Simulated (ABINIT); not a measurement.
# AlSi2Cl (P3m1) in ABINIT: further runs

Aim: see how the results for AlSi2Cl move with the level of theory and the settings. Levels: PBEsol, SCAN, WC. Tasks: single point.

Program: ABINIT 10.8.3 (patched build). These are calculated values, not measurements. Logs are shortened: lines on timing, memory, paths and dates and some standing lists are left out, and cuts for length are marked. The log counts tension as positive stress, the text compression.

### Step 1. The crystal as given

The structure is trigonal, space group P3m1 (No. 156). The conventional cell has a = 3.751 Å, b = 3.751 Å, c = 5.902 Å, α = 90.00°, β = 90.00°, γ = 120.00°. Around Al (site symmetry 3m) lie 4 Si at 2.25 to 2.27 Å. Around Si (site symmetry 3m) lie 3 Al at 2.27 Å. Si (site symmetry 3m) has 1 Al at 2.25 Å and 3 Cl at 2.57 Å as nearest neighbours. Around Cl (site symmetry 3m) lie 6 Si at 2.57 to 2.69 Å.

The cell was built by a generator and needn't be a form met in nature.

### Step 2. Single point, PBEsol

run.abi

```
pp_dirpath "./"
pseudos "Al.upf, Si.upf, Cl.upf"

acell 3*1.0 Angstrom
rprim
     3.7505637700     0.0000000000     0.0000000000
    -1.8752818900     3.2480835000     0.0000000000
     0.0000000000     0.0000000000     5.9023041100
ntypat 3
znucl 13 14 17
natom 4
typat 1 2 2 3
xred
     0.6666666700     0.3333333300     0.1846080300
     0.3333333300     0.6666666700     0.0702757900
     0.6666666700     0.3333333300     0.5662783400
     0.0000000000     0.0000000000     0.7997378700

ecut 29.0

kptopt 1
ngkpt 6 6 4
nshiftk 1
shiftk 0.0 0.0 0.0

ixc -116133

nband 13
occopt 3
tsmear 0.05 eV

nstep 100
tolvrs 1.0e-10

iomode 3
prtwf 0
prtden 0
prteig 0
prtebands 0
enunit 2
```

Potentials or basis: PseudoDojo NC SR PBEsol v0.4 stringent.

Started as:

```
> abinit run.abi > log 2>&1
```

run.abo:

```text
.Version 10.8.3 of ABINIT
 Symmetries : space group P3 m 1 (#156); Bravais hP (primitive hexag.)
================================================================================
 Values of the parameters that define the memory need of the present run
     intxc =       0    ionmov =       0      iscf =       7    lmnmax =       6
     lnmax =       6     mgfft =      60  mpssoang =       3    mqgrid =    3001
     natom =       4  nloc_mem =       1    nspden =       1   nspinor =       1
    nsppol =       1      nsym =       6    n1xccc =    2501    ntypat =       3
    occopt =       3   xclevel =       2
       mpw =        3645          nfft =       77760          nkpt =          24
================================================================================
================================================================================

--------------------------------------------------------------------------------
------------- Echo of variables that govern the present computation ------------
--------------------------------------------------------------------------------
 -outvars: echo values of preprocessed input variables --------
            acell      1.8897261259E+00  1.8897261259E+00  1.8897261259E+00 Bohr
              amu      2.69815390E+01  2.80855000E+01  3.54527000E+01
             ecut      2.90000000E+01 Hartree
           enunit           2
              ixc     -116133
         kptrlatt        6    0    0      0    6    0      0    0    4
          kptrlen      4.25252301E+01
            natom           4
            nband          13
            ngfft          36      36      60
             nkpt          24
            nstep         100
             nsym           6
           ntypat           3
           occopt           3
           prtden           0
        prtebands           0
           prteig           0
            prtwf           0
            rprim      3.7505637700E+00  0.0000000000E+00  0.0000000000E+00
                      -1.8752818900E+00  3.2480835000E+00  0.0000000000E+00
                       0.0000000000E+00  0.0000000000E+00  5.9023041100E+00
          spgroup         156
           tolvrs      1.00000000E-10
           tsmear      1.83746611E-03 Hartree
            typat      1  2  2  3
           xangst      1.8752818833E+00  1.0826945000E+00  1.0896127342E+00
                      -3.3333329832E-09  2.1653890000E+00  4.1478908415E-01
                       1.8752818833E+00  1.0826945000E+00  3.3423469736E+00
                       4.1639622916E-16 -1.3433758496E-24  4.7202961170E+00
            xcart      3.5437691684E+00  2.0459960830E+00  2.0590696510E+00
                      -6.2990864247E-09  4.0919921661E+00  7.8383776906E-01
                       3.5437691684E+00  2.0459960830E+00  6.3161203978E+00
                       7.8687483297E-16 -2.5386124399E-24  8.9200668944E+00
             xred      6.6666666667E-01  3.3333333333E-01  1.8460803000E-01
                       3.3333333333E-01  6.6666666667E-01  7.0275790000E-02
                       6.6666666667E-01  3.3333333333E-01  5.6627834000E-01
                       1.1102230329E-16 -4.1359030628E-25  7.9973787000E-01
            znucl       13.00000   14.00000   17.00000

================================================================================

 chkinp: Checking input parameters for consistency.

================================================================================
== DATASET  1 ==================================================================

--- !DatasetInfo
iteration_state: {dtset: 1, }
dimensions: {natom: 4, nkpt: 24, mband: 13, nsppol: 1, nspinor: 1, nspden: 1, mpw: 3645, }
cutoff_energies: {ecut:  29.0, pawecutdg:  -1.0, }
electrons: {nelect:   1.80000000E+01, charge:   0.00000000E+00, occopt:   3.00000000E+00, tsmear:   1.83746611E-03, }
meta: {optdriver: 0, ionmov: 0, optcell: 0, iscf: 7, paral_kgb: 0, }
...

 Real(R)+Recip(G) space primitive vectors, cartesian coordinates (Bohr,Bohr^-1):
 R(1)=  7.0875383  0.0000000  0.0000000  G(1)=  0.1410927  0.0814599  0.0000000
 R(2)= -3.5437692  6.1379882  0.0000000  G(2)=  0.0000000  0.1629198  0.0000000
 R(3)=  0.0000000  0.0000000 11.1537383  G(3)=  0.0000000  0.0000000  0.0896560
 Unit cell volume ucvol=  4.8522361E+02 bohr^3
 Angles (23,13,12)=  9.00000000E+01  9.00000000E+01  1.20000000E+02 degrees

 getcut: wavevector=  0.0000  0.0000  0.0000  ngfft=  36  36  60
         ecut(hartree)=     29.000   => boxcut(ratio)=   2.09528

--- Pseudopotential description ------------------------------------------------
- pspini: atom type   1  psp file is ./Al.upf
12 -116133 2 -1 1876                          pspcod,pspxc,lmax,lloc,mmax
     nproj     2     2     2

- pspini: atom type   2  psp file is ./Si.upf
[... 52 lines left out ...]
fermie    :   2.25271379E-01
cartesian_stress_tensor: # hartree/bohr^3
- [ -6.28012420E-04,   2.01895786E-12,   0.00000000E+00, ]
- [  2.01895786E-12,  -6.28012417E-04,   0.00000000E+00, ]
- [  0.00000000E+00,   0.00000000E+00,  -5.28054418E-04, ]
pressure_GPa:   1.7496E+01
xred      :
- [  6.6667E-01,   3.3333E-01,   1.8461E-01, Al]
- [  3.3333E-01,   6.6667E-01,   7.0276E-02, Si]
- [  6.6667E-01,   3.3333E-01,   5.6628E-01, Si]
- [  1.1102E-16,  -4.1359E-25,   7.9974E-01, Cl]
cartesian_forces: # hartree/bohr
- [ -2.43144073E-27,  -1.40379297E-27,  -5.01013843E-03, ]
- [ -2.43144073E-27,  -1.40379297E-27,   1.22361687E-02, ]
- [ -2.43144073E-27,  -1.40379297E-27,   2.93475596E-02, ]
- [  7.29432220E-27,   4.21137890E-27,  -3.65735899E-02, ]
force_length_stats: {min:   5.01013843E-03, max:   3.65735899E-02, mean:   2.07918641E-02, }
...

 Integrated electronic density in atomic spheres:
 ------------------------------------------------
 Atom  Sphere_radius  Integrated_density
    1        2.00000          1.11365104
    2        2.00000          1.84508416
    3        2.00000          1.61641553
    4        2.00000          4.99989636
================================================================================

 ----iterations are completed or convergence reached----

 Mean square residual over all n,k,spin=   21.959E-08; max=  35.404E-06
 reduced coordinates (array xred) for    4 atoms
       0.666666666667      0.333333333333      0.184608030000
       0.333333333333      0.666666666667      0.070275790000
       0.666666666667      0.333333333333      0.566278340000
       0.000000000000     -0.000000000000      0.799737870000
 rms dE/dt=  1.5687E-01; max dE/dt=  4.0793E-01; dE/dt below (all hartree)
    1       0.000000000000      0.000000000000      0.055881612969
    2       0.000000000000      0.000000000000     -0.136479183191
    3       0.000000000000      0.000000000000     -0.327335158630
    4      -0.000000000000      0.000000000000      0.407932089469

 cartesian coordinates (angstrom) at end:
    1      1.87528188333333     1.08269450000000     1.08961273420800
    2     -0.00000000333333     2.16538900000000     0.41478908415050
    3      1.87528188333333     1.08269450000000     3.34234697358598
    4      0.00000000000000    -0.00000000000000     4.72029611702365

 cartesian forces (hartree/bohr) at end:
    1     -0.00000000000000    -0.00000000000000    -0.00501013843194
    2     -0.00000000000000    -0.00000000000000     0.01223616871070
    3     -0.00000000000000    -0.00000000000000     0.02934755958718
    4      0.00000000000000     0.00000000000000    -0.03657358986595
 frms,max,avg= 1.4064530E-02 3.6573590E-02   0.000E+00  0.000E+00  1.433E-08 h/b

 cartesian forces (eV/Angstrom) at end:
    1     -0.00000000000000    -0.00000000000000    -0.25763167668744
    2     -0.00000000000000    -0.00000000000000     0.62920909352023
    3     -0.00000000000000    -0.00000000000000     1.50911219038093
    4      0.00000000000000     0.00000000000000    -1.88068960721371
 frms,max,avg= 7.2322721E-01 1.8806896E+00   0.000E+00  0.000E+00  7.369E-07 e/A
 length scales=  1.889726125908  1.889726125908  1.889726125908 bohr
              =  1.000000000000  1.000000000000  1.000000000000 angstroms
 Fermi (or HOMO) energy (hartree) =   0.22527   Average Vxc (hartree)=  -0.36764
 Eigenvalues (hartree) for nkpt=  24  k points:
 kpt#   1, nband= 13, wtk=  0.00694, kpt=  0.0000  0.0000  0.0000 (reduced coord)
  -0.44841   -0.14448   -0.11071    0.01903    0.01903    0.11746    0.12160    0.21925
   0.21925    0.31620    0.31620    0.33400    0.37952
      occupation numbers for kpt#   1
   2.00000    2.00000    2.00000    2.00000    2.00000    2.00000    2.00000    1.92711
   1.92711    0.00000    0.00000    0.00000    0.00000
 prteigrs : prtvol=0 or 1, do not print more k-points.

 Fermi (or HOMO) energy (eV) =   6.12995   Average Vxc (eV)= -10.00395
 Eigenvalues (   eV  ) for nkpt=  24  k points:
 kpt#   1, nband= 13, wtk=  0.00694, kpt=  0.0000  0.0000  0.0000 (reduced coord)
 -12.20178   -3.93144   -3.01270    0.51773    0.51773    3.19625    3.30888    5.96620
   5.96620    8.60418    8.60418    9.08852   10.32735
 prteigrs : prtvol=0 or 1, do not print more k-points.

--- !EnergyTerms
iteration_state     : {dtset: 1, }
comment             : Components of total free energy in Hartree
kinetic             :  9.61577191818590E+00
hartree             :  3.87691165213765E+00
xc                  : -8.62158044309323E+00
Ewald energy        : -2.34374874294477E+01
psp_core            :  9.41120821688819E-01
local_psp           : -1.34504116436340E+01
non_local_psp       :  4.06589309030788E+00
internal            : -2.70097820338546E+01
'-kT*entropy'       : -3.67820839768820E-04
total_energy        : -2.70101498546944E+01
total_energy_eV     : -7.34983620257917E+02
band_energy         : -2.85045739489709E-01
...

 Cartesian components of stress tensor (hartree/bohr^3)
  sigma(1 1)= -6.28012420E-04  sigma(3 2)=  0.00000000E+00
  sigma(2 2)= -6.28012417E-04  sigma(3 1)=  0.00000000E+00
  sigma(3 3)= -5.28054418E-04  sigma(2 1)=  2.01895786E-12

-Cartesian components of stress tensor (GPa)         [Pressure=  1.7496E+01 GPa]
- sigma(1 1)= -1.84767633E+01  sigma(3 2)=  0.00000000E+00
- sigma(2 2)= -1.84767632E+01  sigma(3 1)=  0.00000000E+00
- sigma(3 3)= -1.55358973E+01  sigma(2 1)=  5.93997909E-08

== END DATASET(S) ==============================================================
================================================================================

 -outvars: echo values of variables after computation  --------
            acell      1.8897261259E+00  1.8897261259E+00  1.8897261259E+00 Bohr
           etotal     -2.7010149855E+01
            fcart     -2.4314407336E-27 -1.4037929672E-27 -5.0101384319E-03
                      -2.4314407336E-27 -1.4037929672E-27  1.2236168711E-02
                      -2.4314407336E-27 -1.4037929672E-27  2.9347559587E-02
                       7.2943222008E-27  4.2113789017E-27 -3.6573589866E-02
            rprim      3.7505637700E+00  0.0000000000E+00  0.0000000000E+00
                      -1.8752818900E+00  3.2480835000E+00  0.0000000000E+00
                       0.0000000000E+00  0.0000000000E+00  5.9023041100E+00
           strten     -6.2801241972E-04 -6.2801241703E-04 -5.2805441751E-04
                       0.0000000000E+00  0.0000000000E+00  2.0189578562E-12
           xangst      1.8752818833E+00  1.0826945000E+00  1.0896127342E+00
                      -3.3333329832E-09  2.1653890000E+00  4.1478908415E-01
                       1.8752818833E+00  1.0826945000E+00  3.3423469736E+00
                       4.1639622916E-16 -1.3433758496E-24  4.7202961170E+00
             xred      6.6666666667E-01  3.3333333333E-01  1.8460803000E-01
                       3.3333333333E-01  6.6666666667E-01  7.0275790000E-02
                       6.6666666667E-01  3.3333333333E-01  5.6627834000E-01
                       1.1102230329E-16 -4.1359030628E-25  7.9973787000E-01
 Calculation completed.
```

Wall time 88 s (1 thread of Intel Xeon Platinum 8175M at 2.50GHz (Skylake/Cascade Lake), shared host); peak memory 0.09 GiB.

Results:

| Property | Result |
| --- | --- |
| Free energy | -734.9836 eV |
| Pressure | 17.5 GPa |
| Largest force | 1.881 eV/Å |
| Band gap on the k mesh | none (metal or under the smearing width) |
| Valence electrons inside the program's atomic spheres | Al 1.11; Si 1.85, 1.62; Cl 5.00 |

Forces in eV/Å, atoms in the order of the input:
```
Al   0.000  0.000 -0.258
Si   0.000  0.000  0.629
Si   0.000  0.000  1.509
Cl   0.000  0.000 -1.881
```

Caveat: so large a pressure means that the cell lies far from this level's equilibrium, or that cutoff or potentials fall short; forces of over 1 eV/Å show positions far from the minimum, so gaps and moduli don't describe the material at rest.

### Step 3. Single point, PBEsol

Edit run.abi of step 2 so:

```diff
@@ -1 +1,2 @@
+# Pseudopotentials
 pp_dirpath "./"
@@ -3,2 +4,3 @@
 
+# Structure
 acell 3*1.0 Angstrom
@@ -18,4 +20,6 @@
 
+# Plane-wave basis
 ecut 29.0
 
+# k points
 kptopt 1
@@ -25,4 +29,6 @@
 
+# Exchange and correlation
 ixc -116133
 
+# Bands and occupations
 nband 13
@@ -31,2 +37,3 @@
 
+# SCF cycle
 nstep 100
@@ -34,2 +41,3 @@
 
+# Output
 iomode 3
@@ -40 +48,2 @@
 enunit 2
+prtvol 2
```

Potentials or basis: PseudoDojo NC SR PBEsol v0.4.1 standard.

Started as:

```
> abinit run.abi > log 2>&1
```

Wall time 47 s (1 thread of Arm Neoverse V1, shared host); peak memory 0.09 GiB.

It converged, with:

* Free energy: -734.9836 eV
* Pressure: 17.5 GPa
* Largest force: 1.881 eV/Å
* Band gap on the k mesh: none (metal or under the smearing width)
* Valence electrons inside the program's atomic spheres: Al 1.11; Si 1.85, 1.62; Cl 5.00

Forces on the atoms (eV/Å):
```
Al   0.000  0.000 -0.258
Si   0.000  0.000  0.629
Si   0.000  0.000  1.509
Cl   0.000  0.000 -1.881
```

Stress tensor (GPa, compression positive):
```
18.48  0.00  0.00
 0.00 18.48  0.00
 0.00  0.00 15.54
```

Levels at points of the mesh, in eV from the Fermi level:
| k point | band 5 | band 6 | band 7 | band 8 | band 9 | band 10 | band 11 | band 12 | band 13 |
| --- | --- | --- | --- | --- | --- | --- | --- | --- | --- |
| (0.00, 0.00, 0.00) | -5.61 | -2.93 | -2.82 | -0.16 | -0.16 | 2.47 | 2.47 | 2.96 | 4.20 |
| (0.50, 0.00, 0.00) | -6.41 | -5.95 | -4.13 | -0.89 | -0.65 | -0.14 | 1.25 | 2.06 | 2.62 |
| (0.00, 0.00, 0.50) | -5.60 | -5.55 | -0.55 | 0.22 | 0.22 | 0.85 | 1.31 | 1.31 | 4.12 |
| (0.50, 0.00, 0.50) | -6.38 | -4.45 | -3.44 | -1.35 | -1.30 | -0.21 | 2.17 | 2.66 | 2.85 |

Caveat: so large a pressure means that the cell lies far from this level's equilibrium, or that cutoff or potentials fall short; forces of over 1 eV/Å show positions far from the minimum, so gaps and moduli don't describe the material at rest.

### Step 4. Single point, SCAN (cell stretched)

run.abi

```
# Pseudopotentials
pp_dirpath "./"
pseudos "Al.GGA_PBE-dft.xml, Si.GGA_PBE-dft.xml, Cl.GGA_PBE-dft.xml"

# Structure
acell 3*1.0
rprim
     7.1808061173     0.0000000000     0.0000000000
    -3.5904030683     6.2187605108     0.0000000000
     0.0000000000     0.0000000000    11.3005148183
ntypat 3
znucl 13 14 17
natom 4
typat 1 2 2 3
xcart
     3.5904030914     2.0729201496     2.0861657786
    -0.0000000423     4.1458403613     0.7941526063
     3.5904030914     2.0729201496     6.3992367724
     0.0000000000     0.0000000000     9.0374496507
chkprim 0
chksymtnons 0
tolsym 1.0e-6

# Plane-wave basis
ecut 14.0
pawecutdg 28.0
pawovlp 30

# k points
kptopt 1
ngkpt 6 6 4
nshiftk 1
shiftk 0.0 0.0 0.0

# Exchange and correlation
ixc -263267
usekden 1
pawxcdev 0

# Bands and occupations
nband 13
occopt 3
tsmear 0.00183747

# SCF cycle
nstep 100
tolvrs 1.0e-7

# Output
iomode 3
prtwf 0
prtden 0
prteig 0
prtebands 0
enunit 1
prtvol 2
```

Potentials or basis: unnamed-code PAW PBE default generated set, frozen core.

Started as:

```
> abinit run.abi > log 2>&1
```

Run time: 2.2 min. Hardware: 1 thread of Arm Neoverse V1, shared host; peak memory 0.31 GiB.

The run converged. Its results:

| Item | Value |
| --- | --- |
| Free energy | -479.9110 eV |
| Pressure | 15.3 GPa |
| Largest force | 2.073 eV/Å |
| Band gap on the k mesh | none (metal or under the smearing width) |

Forces on the atoms (eV/Å):
```
Al   0.000  0.000 -0.267
Si   0.000  0.000  1.248
Si   0.000  0.000  1.093
Cl   0.000  0.000 -2.073
```

Stress tensor (GPa, compression positive):
```
16.02  0.00  0.00
 0.00 16.02  0.00
 0.00  0.00 13.94
```

Levels at points of the mesh, in eV from the Fermi level:
```csv
k point,band 7,band 8,band 9,band 10,band 11,band 12
"(0.00, 0.00, 0.00)",-2.79,-0.16,-0.16,2.50,2.50,3.03
"(0.50, 0.00, 0.00)",-4.17,-0.72,-0.70,-0.14,1.33,2.33
"(0.00, 0.00, 0.50)",-0.46,0.21,0.21,0.88,1.38,1.38
"(0.50, 0.00, 0.50)",-3.52,-1.35,-1.32,-0.11,2.58,2.66
```

Caveat: the atomic spheres overlap; totals of a meta-GGA on PAW files have another zero than those of a GGA; the PAW data sets were made with another functional, which shifts forces and pressure a little.

(Part 1 of 2 ends here.)
